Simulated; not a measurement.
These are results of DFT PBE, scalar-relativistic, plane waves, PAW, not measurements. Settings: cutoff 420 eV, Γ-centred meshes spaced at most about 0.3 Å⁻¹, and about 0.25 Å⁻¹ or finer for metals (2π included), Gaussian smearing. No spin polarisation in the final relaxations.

Each of these unrelaxed guesses is relaxed in cell and atoms within its symmetry. A guess keeps its type if space group and coordination stay and the shape of the cell changes little (axis ratios within about 15 %, angles within 6°); the volume may change.

1. Ca2Ge2N

Space group P3m1 (No. 156). a = 4.403 Å, b = 4.403 Å, c = 6.039 Å, α = 90.00°, β = 90.00°, γ = 120.00°
```tsv
atom	site	symmetry	x	y	z
Ca	1b	3m.	0.3333	0.6667	0.8856
Ca	1c	3m.	0.6667	0.3333	0.3338
Ge	1c	3m.	0.6667	0.3333	0.8861
Ge	1b	3m.	0.3333	0.6667	0.1997
N	1a	3m.	0.0000	0.0000	0.6588
```

2. CdHg3Se4

Space group I-42m (No. 121). a = 6.020 Å, b = 6.020 Å, c = 12.039 Å, α = 90.00°, β = 90.00°, γ = 90.00°
```json
{"atom": "Cd", "site": "2a", "symmetry": "-42m", "x": "0.0000", "y": "0.0000", "z": "0.0000"}
{"atom": "Hg", "site": "4d", "symmetry": "-4..", "x": "0.0000", "y": "0.5000", "z": "0.2500"}
{"atom": "Hg", "site": "2b", "symmetry": "-42m", "x": "0.5000", "y": "0.5000", "z": "0.0000"}
{"atom": "Se", "site": "8i", "symmetry": "..m", "x": "0.2500", "y": "0.2500", "z": "0.1250"}
```

3. Be2ZnO3

Space group P-3m1 (No. 164). a = 4.319 Å, b = 4.319 Å, c = 3.691 Å, α = 90.00°, β = 90.00°, γ = 120.00°
```json
{"atom": "Be", "site": "2d", "symmetry": "3m.", "x": "0.6667", "y": "0.3333", "z": "0.3250"}
{"atom": "Zn", "site": "1b", "symmetry": "-3m.", "x": "0.0000", "y": "0.0000", "z": "0.5000"}
{"atom": "O", "site": "3e", "symmetry": ".2/m.", "x": "0.5000", "y": "0.0000", "z": "0.0000"}
```

4. LiNbO

Space group P4/nmm:1 (No. 129). a = 3.644 Å, b = 3.644 Å, c = 5.213 Å, α = 90.00°, β = 90.00°, γ = 90.00°
```json
{"atom": "Li", "site": "2c", "symmetry": "4mm", "x": "0.0000", "y": "0.5000", "z": "0.7780"}
{"atom": "Nb", "site": "2a", "symmetry": "-4m2", "x": "0.0000", "y": "0.0000", "z": "0.0000"}
{"atom": "O", "site": "2b", "symmetry": "-4m2", "x": "0.0000", "y": "0.0000", "z": "0.5000"}
```

5. CdHg3Se4

Space group P-4m2 (No. 115). a = 4.257 Å, b = 4.257 Å, c = 12.039 Å, α = 90.00°, β = 90.00°, γ = 90.00°
```json
{"atom": "Cd", "site": "1c", "symmetry": "-4m2", "x": "0.5000", "y": "0.5000", "z": "0.5000"}
{"atom": "Hg", "site": "2e", "symmetry": "2mm.", "x": "0.0000", "y": "0.0000", "z": "0.7500"}
{"atom": "Hg", "site": "1b", "symmetry": "-4m2", "x": "0.5000", "y": "0.5000", "z": "0.0000"}
{"atom": "Se", "site": "2g", "symmetry": "2mm.", "x": "0.5000", "y": "0.0000", "z": "0.8750"}
{"atom": "Se", "site": "2g", "symmetry": "2mm.", "x": "0.5000", "y": "0.0000", "z": "0.3750"}
```

Question: Which keep their type?

Answer: Guesses 2 and 5 keep their type.

```csv
guess,kept,start group,end group,V start (Å³/atom),V end,"b/a and c/a, end over start",nearest neighbours start,nearest neighbours end
1,no,P3m1,P-3m1,20.3,20.7,-,"Ca 1/4, Ge 1/7, N 9","Ca 3, Ge 3, N 6"
2,yes,I-42m,I-42m,27.3,30.4,"1.00, 1.00","Cd 4, Hg 4, Se 4","Cd 4, Hg 4, Se 4"
3,no,P-3m1,P6/mmm,9.9,11.5,-,"Be 3, O 2, Zn 18","Be 3, O 2, Zn 26"
4,no,P4/nmm,P4/mmm,11.5,11.6,-,"Li 8, Nb 4, O 10","Li 4, Nb 2, O 6"
5,yes,P-4m2,P-4m2,27.3,30.4,"1.00, 1.00","Cd 4, Hg 4, Se 4","Cd 4, Hg 4, Se 4"
```

Neighbours count within 15 % of an atom's shortest distance; end groups are read at 0.02 Å (0.05 Å in metals).

Weakly bound directions are ill-defined at this level, which has no dispersion term (Be2ZnO3 P6/mmm). Spin–orbit coupling, which can matter for Hg, is left out. A magnetic state wasn't ruled out in cells without spin, among them Be2ZnO3 P6/mmm, LiNbO P4/mmm. Cells relaxed within their symmetry can be saddle points; a later kick test found a lower structure for Be2ZnO3 P6/mmm.

In counts of neighbours, a slash parts the counts of unlike sites.

Cost: 5 of the runs behind this (PBE cell relaxation; inputs of 3 to 8 atoms) took 13 s to 9.1 min of wall time each (median 94 s), on one thread of various AMD EPYC and Intel Xeon processors. Launch command: `dft run input.yaml --threads 1 --pin off --max-ram 2560MiB --backend cpu --events-out ev --progress --plain --runs-dir out`. The hosts were shared with other jobs. The program was a development build.
